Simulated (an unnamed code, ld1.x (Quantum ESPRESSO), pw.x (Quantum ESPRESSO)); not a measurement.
# Equation-of-state test of one TM potential (tin (Sn))

ld1.x (Quantum ESPRESSO) 7.5 input, shortened:

```
&input
   title='Sn', zed=50., rel=1, dft='PBE', iswitch=3,
   config='[Kr] 4d10 5s2 5p2'
 /
 &inputp
   pseudotype=2, tm=.true., lloc=0,
   nlcc=.true., rcore=1.65
 /
3
5P  2  1   2.00   0.00  2.80  2.80  0.0
4D  3  2  10.00   0.00  1.60  1.60  0.0
5S  1  0   2.00   0.00  1.70  1.70  0.0
 &test
   configts(1)='4d10 5s2 5p2'
 /
```

Crystal test: bcc Sn in pw.x 7.5, no spin, 12³ k-points, Fermi–Dirac smearing 0.01 Ry, cutoffs 170/680 Ry. The lattice is a test structure that the element need not adopt, and mesh and smearing are coarse.

pw.x input:

```
&control
  calculation='scf', prefix='x', pseudo_dir='./', outdir='./tmp', tstress=.true., disk_io='none'
/
&system
  ibrav=0, nat=1, ntyp=1, ecutwfc=170, ecutrho=680, nbnd=15,
  occupations='smearing', smearing='fd', degauss=0.01
/
&electrons
  conv_thr=1e-09, mixing_beta=0.4, electron_maxstep=70
/
ATOMIC_SPECIES
Sn 1.0 Sn.UPF
CELL_PARAMETERS angstrom
  -1.90809107 1.90809107 1.90809107
  1.90809107 -1.90809107 1.90809107
  1.90809107 1.90809107 -1.90809107
ATOMIC_POSITIONS crystal
Sn 0.0000 0.0000 0.0000
K_POINTS automatic
12 12 12 0 0 0
```

```bash
pw.x < Sn.scf.in > Sn.scf.out
```

Question: How does the run end?

Answer: It converges; the pressure is 0.82 GPa against -0.26 GPa from all-electron LAPW. This is a poor potential for the solid. Atomic configuration tests: 1 of 7 tests not solved or not reliable. The log shows:

```
     number of electrons       =        14.00
     number of Kohn-Sham states=           15
     kinetic-energy cutoff     =     170.0000  Ry
     charge density cutoff     =     680.0000  Ry
     scf convergence threshold =      1.0E-09
     Exchange-correlation= PBE
     number of k points=    72  Fermi-Dirac smearing, width (Ry)=  0.0100
     iteration #  1     ecut=   170.00 Ry     beta= 0.40
     total energy              =    -137.31730476 Ry
     estimated scf accuracy    <       0.00285942 Ry
     iteration #  2     ecut=   170.00 Ry     beta= 0.40
     total energy              =    -137.31732211 Ry
     estimated scf accuracy    <       0.00055243 Ry
     iteration #  3     ecut=   170.00 Ry     beta= 0.40
     total energy              =    -137.31738825 Ry
     estimated scf accuracy    <       0.00003545 Ry
     iteration #  4     ecut=   170.00 Ry     beta= 0.40
     total energy              =    -137.31739003 Ry
     estimated scf accuracy    <       0.00000037 Ry
     iteration #  5     ecut=   170.00 Ry     beta= 0.40
     total energy              =    -137.31739005 Ry
     estimated scf accuracy    <       0.00000008 Ry
     iteration #  6     ecut=   170.00 Ry     beta= 0.40
     total energy              =    -137.31739005 Ry
     estimated scf accuracy    <          3.8E-09 Ry
     iteration #  7     ecut=   170.00 Ry     beta= 0.40
     the Fermi energy is    10.7560 ev
!    total energy              =    -137.31739006 Ry
     estimated scf accuracy    <          3.9E-11 Ry
     smearing contrib. (-TS)   =      -0.00267513 Ry
     The total energy is F=E-TS. E is the sum of the following terms:
     one-electron contribution =     -55.06564308 Ry
     hartree contribution      =      35.59820707 Ry
     xc contribution           =     -18.93777463 Ry
     ewald contribution        =     -98.90950428 Ry
     convergence has been achieved in   7 iterations
          total   stress  (Ry/bohr**3)                   (kbar)     P=        8.19
     Message from routine punch:
     Nothing written, as per user request (disk_io='none')
```

Timing: one of the runs behind this needed 1.5 s (wall time) on one thread of Arm Neoverse V1. The host was shared with other jobs.
